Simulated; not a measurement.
input.yaml

```yaml
crystal:
  lattice:
    - [-1.5226320307, 1.5226320307, 1.5226320307]
    - [1.5226320307, -1.5226320307, 1.5226320307]
    - [1.5226320307, 1.5226320307, -1.5226320307]
  atoms:
    - { symbol: Si, position: [0.0, 0.0, 0.0] }
hamiltonian:
  xc: r2scan
  pseudopotentials:
    kind: paw
    paw:
      Si: "pseudopotentials/Si.paw"
basis:
  ecutwfc: 500
  fft_grid_basis: typed
kpoints:
  mp_grid: { grid: [16, 16, 16], shift: [0, 0, 0] }
magnetization:
  spin_polarized: false
scf:
  occupations: { method: fermi_dirac, width: 0.1 }
  lower_state_search: "off"
output:
  stress: true
  write_density: true
  write_potential: true
  elf: true
  volumetric_format: npy
```

and its output:

```
Engine: dft, x86_64-unknown-linux-gnu
Pseudopotentials: kind: paw
Pseudopotential: Si, paw, valence charge 4, recommended cutoff 500 eV (meta_gga) 
Functional definition: r2SCAN
  parameter k0 = 0.174
  parameter k1 = 0.065
  parameter a1 = 4.9479
  exchange = r2scan_x(k0 = k0, k1 = k1, a1 = a1)
  correlation = r2scan_c
Crystal: 1 atoms, lattice volume = 14.120 Å³
Basis set: ecut = 500 eV, 369 PW (Γ), exchange–correlation on 80×80×80 points (64 copies of the dense FFT grid, shifted against one another)
Bands: 6, of which v1, the nominal top of the filled ones, is band 2 counted from 1 (1 counted from 0)
Symmetry: 48 space group operations
Space group: Im-3m (ITA 229), of the structure as read, at distance tolerance 2.4e-5 Å
k-points: 145 of 4096
Non-local potential: Si, projectors of the file, l = 0: 2, l = 1: 2, l = 2: 2
PAW form: soft (Blöchl's): semilocal exchange-correlation on the pseudo side does not see the compensation charge
PAW frozen core: Si, regenerated for the run's functional (the file was generated under x = pbe(κ = 0.804, μ = 0.2195149727645171), c = pbe(β = 0.06672455060314922))
PAW one-centre angular grid: Si, 302 points (default); XC on 160 Gauss nodes
Initial density: superposition of atomic densities (neutral atoms: chi_scale 0, normalization atom), corrected by the library's trained network
Initial wavefunctions: pseudopotential atomic-orbital guess
Functional: x = r2scan, c = r2scan; τ floored in thin density (d = 2e-4 eV/Å³)
SCF iter   1: F=-638.339318 eV  HF=-638.333697 eV  |F-HF|=5.62e-3  |Δ(HF+E_count)|=         —  Δρ=5.46e-3  dr2=4.14e-3  dr2_τ=4.17e-3  ethr=1.77e-3  ⟨swp⟩=5.4  Hψ=8546  notcnv=0
SCF iter   2: F=-638.339540 eV  HF=-638.339711 eV  |F-HF|=1.71e-4  |Δ(HF+E_count)|=   6.01e-3  Δρ=3.08e-3  dr2=1.32e-3  dr2_τ=2.12e-6  ethr=1.04e-4  ⟨swp⟩=2.9  Hψ=2752  notcnv=0  defer=24
SCF iter   3: F=-638.339559 eV  HF=-638.339562 eV  |F-HF|=3.09e-6  |Δ(HF+E_count)|=   1.49e-4  Δρ=6.21e-4  dr2=5.25e-5  dr2_τ=8.49e-7  ethr=3.30e-5  ⟨swp⟩=1.0  Hψ=844  notcnv=0  defer=24
SCF iter   4: F=-638.339561 eV  HF=-638.339561 eV  |F-HF|=1.54e-7  |Δ(HF+E_count)|=   1.54e-6  Δρ=1.46e-4  dr2=2.66e-6  dr2_τ=2.80e-8  ethr=1.31e-6  ⟨swp⟩=1.0  Hψ=844  notcnv=0  defer=24
iter 5 did not close the SCF: its close was put off for the readings that it lacked (scf_convergence_deferred on its scf_iter line)
SCF iter   5: F=-638.339561 eV  HF=-638.339561 eV  |F-HF|=1.33e-8  |Δ(HF+E_count)|=   1.95e-7  Δρ=2.19e-5  dr2=5.26e-8  dr2_τ=4.29e-10  ethr=6.64e-8  ⟨swp⟩=1.0  Hψ=844  notcnv=0  defer=24
SCF iter   6: F=-638.339561 eV  HF=-638.339561 eV  |F-HF|=3.91e-10  |Δ(HF+E_count)|=   1.72e-8  Δρ=3.01e-6  dr2=8.95e-10  dr2_τ=6.60e-12  ethr=1.32e-9  ⟨swp⟩=5.5  Hψ=3913  notcnv=0
SCF 1 converged in 6 iterations: F = -638.339561 eV  dr2 = 8.95e-10
SCF converged after 6 iterations
Free energy (F): -638.339561 eV
Harris-Foulkes:  -638.339561 eV  (|F-HF|=3.91e-10)
Internal energy: -638.322690 eV  (E = F + TS)
E sigma→0 (E₀):  -638.331125 eV
Entropy (-TS):   -0.016871 eV (-16.871 meV/atom)
Fermi energy:    10.969046 eV
--- Per-component energies (eV) ---
  E_band       = 19.827215
  E_kinetic    = 41.474793
  E_local      = 4.527996  (includes V_loc(G=0)·N_el)
  E_nonlocal   = 24.287709
  E_hartree    = 0.312643
  E_xc         = -52.276062
  E_vxc        = -51.487388  (∫ρ·V_xc dr)
  E_paw        = -518.907326  (= ΣΔE_a)
  E_vpaw       = -1.923251  (= ΣTr[D̂ρ^β])
  E_aug_tail   = 0.000005  (compensation charges beyond the density's cutoff)
  E_vtau       = 2.322079  (kinetic-family band-sum trace: ∫τ·v_τ [+ j·A + Jᵃ·Aᵃ] dr)
  E_ewald      = -137.666016
  E_core_change = -0.076433  (= ΣΔE_core)
  E_smearing   = -0.016871  (= −TS)
  E_closure    = 0.000000  (closes the sum)
  Σ components = -638.339561   (vs F -638.339561, Δ=0.00e0)
--- Stress (GPa, compression-positive) ---
        0.150953       0.000000       0.000000
        0.000000       0.150953      -0.000000
        0.000000       0.000000       0.150953
  P = ⅓ Tr σ = 0.1510 GPa (1.510 kbar)
--- Band table (eV; the first three rows and the last of 145) ---
  k-point 0: bands = ["-4.4976", "23.7582", "23.7582", "23.7582", "24.4116", "24.4116"]
  k-point 1: bands = ["-4.3671", "21.9386", "22.4188", "23.5481", "23.9705", "25.4176"]
  k-point 2: bands = ["-3.9762", "19.2492", "21.0150", "22.9795", "22.9836", "25.3192"]
  k-point 144: bands = ["10.4292", "10.4292", "10.4292", "12.9777", "13.2318", "13.2318"]
```

Launched by

```sh
dft run input.yaml --threads 1 --pin off --max-ram 3584MiB --backend cpu --events-out ev --progress --plain --runs-dir out
```

On 1 thread of Intel(R) Xeon(R) Platinum 8259CL CPU @ 2.50GHz (Skylake/Cascade Lake) (shared host) this took about 4.8 s of wall time and 4.8 s of CPU time.
